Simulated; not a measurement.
An input:

```yaml
crystal:
  lattice:
    - [3.2356770112, 0.0, 0.0]
    - [0.0, 3.2356770112, 0.0]
    - [0.0, 0.0, 3.2356770112]
  atoms:
    - { symbol: La, position: [0.0, 0.0, 0.0] }
hamiltonian:
  xc: pbe
  pseudopotentials:
    kind: paw
    paw:
      La: "pseudopotentials/La.paw"
basis:
  ecutwfc: 420
  fft_grid_basis: typed
kpoints:
  mp_grid: { grid: [16, 16, 16], shift: [0, 0, 0] }
magnetization:
  spin_polarized: false
scf:
  occupations: { method: fermi_dirac, width: 0.1 }
output:
  stress: true
```

and its output:

```
Engine: dft, x86_64-unknown-linux-gnu
Pseudopotentials: kind: paw
Pseudopotential: La, paw, valence charge 11, recommended cutoff 420 eV (normal) 
Functional definition: PBE
  parameter kappa = 0.804
  parameter beta = 0.06672455060314922
  exchange = pbe_x(kappa = kappa, mu = beta*pi^2/3)
  correlation = pbe_c(beta = beta)
Crystal: 1 atoms, lattice volume = 33.876 Å³
Basis set: ecut = 420 eV, 691 PW (Γ)
Bands: 10, of which v1, the nominal top of the filled ones, is band 6 counted from 1 (5 counted from 0)
Symmetry: 48 space group operations
Space group: Pm-3m (ITA 221), of the structure as read, at distance tolerance 3.2e-5 Å
k-points: 165 of 4096
Non-local potential: La, projectors of the file, l = 0: 3, l = 1: 2, l = 2: 2, l = 3: 3
PAW form: soft (Blöchl's): semilocal exchange-correlation on the pseudo side does not see the compensation charge
PAW one-centre angular grid: La, 590 points (default); XC on 64 Gauss nodes
Initial density: superposition of atomic densities (neutral atoms: chi_scale 0, normalization atom), corrected by the library's trained network
Initial wavefunctions: pseudopotential atomic-orbital guess
Functional: x = pbe(κ = 0.804, μ = 0.2195149727645171), c = pbe(β = 0.06672455060314922)
SCF iter   1: F=—  HF=-6249.606214 eV  |F-HF|=—  |Δ(HF+E_count)|=         —  Δρ=1.97e-3  dr2=7.81e-4  ethr=1.77e-3  ⟨swp⟩=3.9  Hψ=7829  notcnv=0
SCF iter   2: F=—  HF=-6249.606401 eV  |F-HF|=—  |Δ(HF+E_count)|=   1.87e-4  Δρ=1.21e-3  dr2=3.32e-4  ethr=7.10e-6  ⟨swp⟩=2.2  Hψ=3780  notcnv=0
SCF iter   3: F=—  HF=-6249.606629 eV  |F-HF|=—  |Δ(HF+E_count)|=   2.28e-4  Δρ=1.86e-4  dr2=6.56e-6  ethr=3.02e-6  ⟨swp⟩=2.1  Hψ=1871  notcnv=0
SCF iter   4: F=—  HF=-6249.606632 eV  |F-HF|=—  |Δ(HF+E_count)|=   2.36e-6  Δρ=5.55e-5  dr2=3.45e-7  ethr=5.96e-8  ⟨swp⟩=2.7  Hψ=2646  notcnv=0
SCF iter   5: F=—  HF=-6249.606632 eV  |F-HF|=—  |Δ(HF+E_count)|=   3.24e-7  Δρ=2.05e-5  dr2=2.31e-7  ethr=3.14e-9  ⟨swp⟩=2.0  Hψ=2710  notcnv=0
SCF iter   6: F=-6249.606632 eV  HF=-6249.606632 eV  |F-HF|=1.49e-10  |Δ(HF+E_count)|=   8.83e-8  Δρ=1.71e-6  dr2=6.99e-10  ethr=9.09e-10  ⟨swp⟩=3.0  Hψ=6055  notcnv=0
SCF 1 converged in 6 iterations: F = -6249.606632 eV  dr2 = 6.99e-10
SCF converged after 6 iterations
Free energy (F): -6249.606632 eV
Harris-Foulkes:  -6249.606632 eV  (|F-HF|=1.49e-10)
Internal energy: -6249.543268 eV  (E = F + TS)
E sigma→0 (E₀):  -6249.574950 eV
Entropy (-TS):   -0.063363 eV (-63.363 meV/atom)
Fermi energy:    12.092625 eV
--- Per-component energies (eV) ---
  E_band       = -33.654015
  E_kinetic    = 196.093494
  E_local      = -327.793024  (includes V_loc(G=0)·N_el)
  E_nonlocal   = 95.329650
  E_hartree    = 107.334903
  E_xc         = -140.240305
  E_vxc        = -148.895140  (∫ρ·V_xc dr)
  E_paw        = -5416.349741  (= ΣΔE_a)
  E_vpaw       = -63.058661  (= ΣTr[D̂ρ^β])
  E_aug_tail   = -0.000000  (compensation charges beyond the density's cutoff)
  E_ewald      = -763.918246
  E_smearing   = -0.063363  (= −TS)
  E_closure    = 0.000000  (closes the sum)
  Σ components = -6249.606632   (vs F -6249.606632, Δ=0.00e0)
--- Stress (GPa, compression-positive) ---
        2.255440      -0.000000       0.000000
        0.000000       2.255440       0.000000
        0.000000       0.000000       2.255440
  P = ⅓ Tr σ = 2.2554 GPa (22.554 kbar)
```

The PBE equation of state behind this took 5.6 s of wall time on one thread (processor not recorded). The program was a development build.
